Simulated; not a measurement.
A crystal relaxed with r2SCAN has space group R-3:H (No. 148) and a = 5.265 Å, c = 14.105 Å.

```csv
atom,site,x,y,z
Xx,6c,0.3333,0.6667,0.0232
Sn,6c,0.0000,0.0000,0.1477
O,18f,0.7023,0.0054,0.2487
```

r2SCAN gives an indirect gap of 3.53 eV, from k = (-0.036, 0.135, -0.219) to Γ; the least direct gap is 3.74 eV at Γ. HSE06 gives an indirect gap of 4.51 eV, from k = (-0.036, 0.135, -0.219) to Γ; the least direct gap is 4.73 eV at Γ. Meshes: r2SCAN 6×6×6, HSE06 4×4×4. r2SCAN's ε∞ is 3.7 along x and y, 3.3 along z.

**Question.** Which element is Xx?
A. Ba
B. Ca
C. Hg
D. Mg

**Answer.** D. Xx is Mg: ilmenite MgSnO3. Mg has 6 O at 2.06–2.19 Å; Sn has 6 O at 2.03–2.13 Å; O has 2 Sn at 2.03–2.13 Å and 2 Mg at 2.06–2.19 Å.

Spin-unpolarised throughout. Whether this structure exists isn't addressed.

No spin-orbit coupling is included; it can move band edges with weight on the heavy atoms by tenths of an eV.

Where an edge lies off the special points, it is a point of the mesh or the k point where a search put PBE's edge or least direct gap, reused for the other functionals, whose own edges may lie a little apart.

Coordinates of k points refer to the reciprocal vectors of the primitive cell of the runs.

The meshes of the hybrids are coarse, so their gaps aren't converged to the digits shown.

For a response run the program warns that the ground state's bands aren't all converged, so ε∞ carries an extra error.

Run times: 7 timed runs behind this (inputs of 10 atoms) took 8 s to 2.3 min of wall time each (median 50 s), on 2 threads of AMD EPYC 7R13 (Zen 3), plus one NVIDIA H100 GPU for 3 of the runs. Of these: PBE band structure, 8 s on 2 threads; HSE06 single point, 74 s on one NVIDIA H100 GPU, with 2 threads. Each time covers all that its run computed. The hosts were shared, and the program was a development build.
